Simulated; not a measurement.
## InGaN₂ (ordering on zincblende): the band gap by level of theory

All numbers come from a plane-wave code. No magnetic order. The prototype was imposed, so other structures may be more stable.

Structure: InGaN₂, ordered on the zincblende lattice (R3m) with 8 atoms a cell, at its r2SCAN minimum. Space group R3m (No. 160), trigonal; a = 3.353 Å, c = 33.166 Å in the conventional setting, 13.46 Å³ an atom. Around Ga lie 4 N at 1.92–2.03 Å; around Ga lie 4 N at 1.94–2.03 Å; around In lie 4 N at 2.11–2.17 Å; around In lie 4 N at 2.11–2.14 Å; around N lie 4 Ga at 1.94–2.03 Å; around N lie 3 Ga at 2.03 Å and 1 In at 2.17 Å; around N lie 4 In at 2.11–2.14 Å; around N lie 1 Ga at 1.92 Å and 3 In at 2.11 Å.

```
Ga In N
1.0
     1.67652    0.96794   11.05523
    -1.67652    0.96794   11.05523
     0.00000   -1.93588   11.05523
Ga In N
2 2 4
Direct
  0.99729 0.99729 0.99729
  0.25390 0.25390 0.25390
  0.50362 0.50362 0.50362
  0.74691 0.74691 0.74691
  0.31248 0.31248 0.31248
  0.56917 0.56917 0.56917
  0.81149 0.81149 0.81149
  0.05515 0.05515 0.05515
```

Relaxed lattice by functional, symmetry kept:

| functional | k mesh | a (Å) | c (Å) | volume (Å³/atom) |
| --- | --- | --- | --- | --- |
| PBE | 8×8×8 | 3.391 | 33.482 | 13.89 |
| r2SCAN | 8×8×8 | 3.353 | 33.166 | 13.46 |

On this one geometry the levels give:
```tsv
level	k mesh	gap (eV)	kind	edges	least direct gap (eV)	rough cost
PBE	8×8×8	0.15	direct	Γ	0.15	40 core-seconds
PBE+SOC	8×8×8	0.14	direct	Γ	0.14	4 core-minutes
r2SCAN	8×8×8	0.44	direct	Γ	0.44	90 core-seconds
HSE06	6×6×6	1.15	direct	Γ	1.15	19 core-minutes
```
All runs use a smearing of 0.02 eV.
Wave cutoffs: 420 eV, 500 eV (r2SCAN).
Costs come from shared machines and give only the order; PBE's includes the band path. The runs had 4 threads of Arm Neoverse V2, on a shared host.

The HSE06 gap is direct at Γ: 1.15 eV. Spin-orbit coupling changes the PBE gap by -0.001 eV, to 0.14 eV. With so small a gap spin-orbit coupling can invert the bands, which the size of the gap doesn't show: the edges may have crossed and parted again.

r2SCAN covers 29 % of the step from PBE to HSE06, while HSE06 needs about 13 times r2SCAN's rough cost (on a coarser mesh). Spin-orbit coupling moves the least or the direct gap by up to 0.01 eV, so it can be left out where a tenth of an eV counts. Among these functionals the gap stays direct.

Only the levels marked +SOC include spin-orbit coupling.
